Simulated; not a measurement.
**LuAg: frozen-core PAW against all-electron methods**

```yaml
crystal:
  lattice:
    - [3.56693, 0.00000, 0.00000]
    - [0.00000, 3.56693, 0.00000]
    - [0.00000, 0.00000, 3.56693]
  atoms:
    - { symbol: Ag, position: [0.00000, 0.00000, 0.00000] }
    - { symbol: Lu, position: [0.50000, 0.50000, 0.50000] }
```

Atom numbers follow the list: Ag1, Lu2.

Conventional cell: a = 3.567 Å, b = 3.567 Å, c = 3.567 Å, α = 90.00°, β = 90.00°, γ = 90.00°. Ag (atom 1) has 8 Lu at 3.09 Å as nearest neighbours. Lu (atom 2) is surrounded by 8 Ag at 3.09 Å.

The cell was built from the CsCl type and relaxed in the same program, and has space group Pm-3m; it needn't be a known or the stable phase.

Spin–orbit coupling is left out, though it moves levels of the heavy atoms by tenths of an eV or more.

Levels of theory: DFT, PBE, PAW with the program's default frozen-core files, scalar-relativistic; DFT, PBE, all-electron PAW with datasets made for the crystal, scalar-relativistic; DFT, PBE, all-electron LAPW, scalar-relativistic.

For PAW: a Γ-centred 12×12×12 k mesh, Fermi–Dirac smearing of 0.08 eV, cutoff 420 eV, no spin polarisation. The crystal-made all-electron datasets (AE datasets) take a cutoff of 340 eV at this cell. LAPW targets a basis error of 0.25 meV/atom. The runs share mesh, smearing and spin set-up. Plane-wave (PAW) pressures include the program's estimate of the Pulay term.

Stress and pressure are positive in compression.

Levels count from the Fermi level.

| quantity | PAW | AE datasets | LAPW |
| --- | --- | --- | --- |
| pressure (GPa) | -0.01 | -0.01 | -0.01 |
| highest filled level at M (eV) | -2.196 | -2.196 | -2.196 |
| lowest empty level at M (eV) | 0.073 | 0.073 | 0.073 |
| highest filled level at Γ (eV) | -4.787 | -4.787 | -4.787 |
| lowest empty level at Γ (eV) | 0.801 | 0.801 | 0.801 |
| highest filled level at X (eV) | -2.598 | -2.598 | -2.598 |
| lowest empty level at X (eV) | 0.382 | 0.381 | 0.381 |

PAW's pressure differs from the LAPW value by about 0.01 GPa or less. Datasets made for the crystal and LAPW share parts of one code, so their agreement isn't an independent check.

Cost: 3 timed runs behind this (inputs of 2 atoms) needed 44 s to 2.1 min of wall time each, on one thread of Intel Xeon at 2.5 GHz (Skylake/Cascade Lake). Launch command: `dft run input.yaml --threads 1 --pin off --max-ram 2048MiB --backend cpu --events-out ev --progress --plain --runs-dir out`. The hosts were shared with other jobs. The program was a development build.
